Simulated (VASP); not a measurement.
**SiS2: single point with PBEsol**

Crystal: SiS2.

```
Si S
1.0
     1.64106    0.94747    5.93190
    -1.64106    0.94747    5.93190
     0.00000   -1.89493    5.93190
Si S
1 2
Direct
  0.00000 0.00000 0.00000
  0.25963 0.25963 0.25963
  0.74037 0.74037 0.74037
```

The cell was built by a generator and needn't be a form met in nature.

- Program: VASP 6.6.1
- Task: single point
- Functional: PBEsol
- Potentials or basis: VASP PAW PBE potentials, release 64 (Si, S)
- Cutoff: 520 eV
- k mesh: 6 × 6 × 6
- Occupations: gaussian, width 0.01 eV
- Spin: no spin polarisation
- Dipole correction: no
- Further INCAR settings: ALGO = Normal; EDIFF = 1e-06; NBANDS = 15

```yaml
Pressure: -0.3 GPa
Largest_force: 0.019 eV/Å
Band_gap_on_the_k_mesh: 1.12 eV, indirect (least direct gap 1.69 eV)
```

Forces on the atoms (eV/Å):
```
Si   0.000  0.000  0.000
S    0.000  0.000 -0.019
S    0.000  0.000  0.019
```

Stress tensor (GPa, compression positive):
```
-0.75  0.00  0.00
 0.00 -0.75  0.00
 0.00  0.00  0.73
```

Levels at points of the mesh, in eV from the valence-band top:
```csv
k point,band 6,band 7,band 8,band 9,band 10,band 11
"(0.00, 0.00, 0.00)",-0.39,-0.39,-0.20,3.76,4.42,5.16
"(0.50, 0.00, 0.00)",-2.72,-1.57,-0.72,1.49,4.75,6.08
"(0.50, 0.50, 0.00)",-2.53,-0.68,-0.58,1.12,4.62,5.21
"(0.50, 0.50, 0.50)",-0.48,-0.44,-0.44,4.22,4.51,5.20
```

Wall time 47 s on 1 thread of Intel(R) Xeon(R) Platinum 8488C (Sapphire Rapids), on a shared host, peak memory 0.3 GiB.

Caveat: the PAW data sets were made with another functional, which shifts forces and pressure a little. A k mesh can miss the band edges.
